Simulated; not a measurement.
CaBe2O3: competing structures

Level of theory: DFT PBE, scalar-relativistic, plane waves, PAW. All cells share a 420 eV cutoff and Γ-centred k meshes spaced at most about 0.3 Å⁻¹ (about 0.25 or finer for metals, 2π included). No spin polarisation.

Energies over the elements count from the elements' standard structures at the same level (O₂ as a molecule), with no fitted energy shifts.

All energies are static (0 K, no zero-point motion). Larger cells and other orderings weren't all tried, so the list isn't exhaustive. No dispersion correction is applied, so the spacing and binding between layers, chains or molecules are poorly described (P4mm, P-6m2), and this can change margins and order among such cells. Kohn–Sham gaps at this level usually fall short of measured ones. The zero gap of P4/mmm may come from the functional, which often closes small gaps. A magnetic state wasn't ruled out in cells without spin, among them P-6m2.

Invented guesses were relaxed alike, and ends that match in structure were merged. ΔE counts from the first row. Coordination counts O atoms around Be and Ca (those within 1.25 times the shortest such distance or 1.15 times the sum of covalent radii; a plus sign parts nearer from farther groups; the shortest distance is added where it is long for a bond; a slash parts the counts of unlike sites). The ends were matched against large subsets of the Crystallography Open Database and the Materials Project, so a missing match doesn't prove that a structure is unreported.

| # | reached from | type and space group | atoms | Å³/atom | coordination | ΔE (meV/atom) | gap on mesh (eV) | in databases |
| --- | --- | --- | --- | --- | --- | --- | --- | --- |
| 1 | Zr2As3S type (P4mm) | P4mm (No. 99) | 6 | 12.1 | Ca 4+4, Be 4/5 | 0 | 1.45 | no match |
| 2 | random cell | R-3m (No. 166) | 6 | 15.5 | Ca 6, Be 3 | 56 | 0.75 | no match |
| 3 | Li2CeO3 type (Cmmm) | Cmmm (No. 65) | 6 | 11.4 | Ca 4, Be 1 | 147 | 1.74 | no match |
| 4 | NaH2Pd3 type (Cmmm) | Cmmm (No. 65) | 6 | 8.9 | Ca 2+8, Be 1+4 | 243 | 0.62 | no match |
| 5 | YB2Ru3 type (P6/mmm) | P6/mmm (No. 191) | 6 | 8.5 | Ca 12, Be 6 | 591 | 0.25 | no match |
| 6 | random cell | P4/mmm (No. 123) | 6 | 13.5 | Ca 2+4, Be 2+2 | 1052 | 0.00 | no match |
| 7 | Ce2Si3Ni type (P-6m2) | P-6m2 (No. 187) | 6 | 14.3 | Ca 3, Be 6 from 2.3 Å | 2183 | 0.00 | no match |

The lowest: Space group P4mm (No. 99), tetragonal, a = 3.344 Å, c = 6.492 Å. Ca has 4 O at 2.37 Å, 1 Be at 2.63 Å and 4 O at 2.90 Å; around Be on its first site lie 5 O at 1.74–1.79 Å; Be on its second site is surrounded by 4 O at 1.69 Å, 4 Be at 2.48 Å and 1 Ca at 2.63 Å; O on a site of symmetry 2mm is surrounded by 4 Be at 1.69–1.74 Å; O on a site of symmetry 4mm is surrounded by 1 Be at 1.79 Å and 4 Ca at 2.37 Å. Its energy over the elements is −2.293 eV/atom. Whether it is stable depends on the other phases of the system, which aren't compared here. An observed structure of this formula, if there is one, may be missing.

```
Ca Be O
1.0
     3.34385    0.00000    0.00000
     0.00000    3.34385    0.00000
     0.00000    0.00000    6.49232
Ca Be O
1 2 3
Cartesian
  0.0000 0.0000 3.8562
  1.6719 1.6719 5.7375
  0.0000 0.0000 6.4815
  1.6719 0.0000 6.2210
  0.0000 1.6719 6.2210
  1.6719 1.6719 3.9444
```

The second: Space group R-3m (No. 166), trigonal, a = 5.220 Å, c = 11.791 Å. Ca has 2 Be at 2.32 Å and 6 O at 2.48 Å; Be has 3 O at 1.55 Å and 1 Ca at 2.32 Å; around O lie 2 Be at 1.55 Å and 2 Ca at 2.48 Å. Counting O atoms around Be and Ca, the first has Ca 4+4, Be 4/5 and the second has Ca 6, Be 3. Cells relaxed within their symmetry can be saddle points.

```yaml
crystal:
  lattice:
    - [2.61024, 1.50702, 3.93044]
    - [-2.61024, 1.50702, 3.93044]
    - [0.00000, -3.01405, 3.93044]
  atoms:
    - { symbol: Ca, position: [0.00000, 0.00000, 0.00000] }
    - { symbol: Be, position: [0.80336, 0.80336, 0.80336] }
    - { symbol: Be, position: [0.19664, 0.19664, 0.19664] }
    - { symbol: O, position: [0.00000, 0.00000, 0.50000] }
    - { symbol: O, position: [0.50000, 0.00000, 0.00000] }
    - { symbol: O, position: [0.00000, 0.50000, 0.00000] }
```

Some types were kept out of the candidates beforehand, so the set may lack a known form.
